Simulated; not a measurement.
Level of theory: DFT PBE, scalar-relativistic, plane waves, PAW. Settings: cutoff 420 eV, Γ-centred meshes spaced at most about 0.3 Å⁻¹, and about 0.25 Å⁻¹ or finer for metals (2π included), Gaussian smearing. No spin polarisation.

Each guess is relaxed in cell and atoms at zero pressure, on a coarse mesh first where it starts far from rest and then on a converged one. The steps can't lower the symmetry of the start, but it can rise. Energies are static (0 K, no zero-point motion).

Two unrelaxed guesses for TiOsC₄N₄:

Guess 1. (collinear spin from parallel moments)

```cif
data_structure
_symmetry_space_group_name_H-M 'P-43m'
_symmetry_Int_Tables_number 215
_cell_length_a 5.8844
_cell_length_b 5.8844
_cell_length_c 5.8844
_cell_angle_alpha 90.000
_cell_angle_beta 90.000
_cell_angle_gamma 90.000
_cell_volume 203.75
loop_
_atom_site_label
_atom_site_type_symbol
_atom_site_symmetry_multiplicity
_atom_site_Wyckoff_symbol
_atom_site_fract_x
_atom_site_fract_y
_atom_site_fract_z
_atom_site_occupancy
Ti1 Ti 1 b 0.50000 0.50000 0.50000 1
Os1 Os 1 a 0.00000 0.00000 0.00000 1
C1 C 4 e 0.18603 0.18603 0.18603 1
N1 N 4 e 0.30082 0.30082 0.30082 1
```

Guess 2. (collinear spin from parallel moments)

```cif
data_structure
_symmetry_space_group_name_H-M 'P4/mmm'
_symmetry_Int_Tables_number 123
_cell_length_a 7.2026
_cell_length_b 7.2026
_cell_length_c 4.3359
_cell_angle_alpha 90.000
_cell_angle_beta 90.000
_cell_angle_gamma 90.000
_cell_volume 224.93
loop_
_atom_site_label
_atom_site_type_symbol
_atom_site_symmetry_multiplicity
_atom_site_Wyckoff_symbol
_atom_site_fract_x
_atom_site_fract_y
_atom_site_fract_z
_atom_site_occupancy
Ti1 Ti 1 a 0.00000 0.00000 0.00000 1
Os1 Os 1 c 0.50000 0.50000 0.00000 1
C1 C 4 j 0.19026 0.80974 0.00000 1
N1 N 4 j 0.30512 0.69488 0.00000 1
```

Task: Where do they end, and which end is lower?

Result: Guess 1 ends lower, by 231 meV/atom. Guess 1: P-43m at 20.4 Å³/atom → P-43m at 19.7 Å³/atom; Guess 2: P4/mmm at 22.5 Å³/atom → P4/mmm at 16.4 Å³/atom. The shortest distance is 1.21 Å (C–N) in the end of guess 1 and 1.18 Å (C–N) in the end of guess 2. End of guess 1. Conventional cell: a = 5.817 Å. Around Ti lie 4 N at 1.92 Å; Os is surrounded by 4 C at 1.91 Å; C has 1 N at 1.21 Å and 1 Os at 1.91 Å; N is surrounded by 1 C at 1.21 Å and 1 Ti at 1.92 Å. End of guess 2. Conventional cell: a = 7.437 Å, c = 2.957 Å. Around Ti lie 4 C at 2.13 Å; Os is surrounded by 4 N at 1.95 Å; C has 1 N at 1.18 Å and 1 Ti at 2.13 Å; N is surrounded by 1 C at 1.18 Å and 1 Os at 1.95 Å.

Ends held by symmetry can be saddle points. Even the lowest of the cells shown lies +0.21 eV/atom against the elements. Spin–orbit coupling, which can matter for Os, is left out. Some types were kept out of the candidates beforehand, so the set may lack a known form.
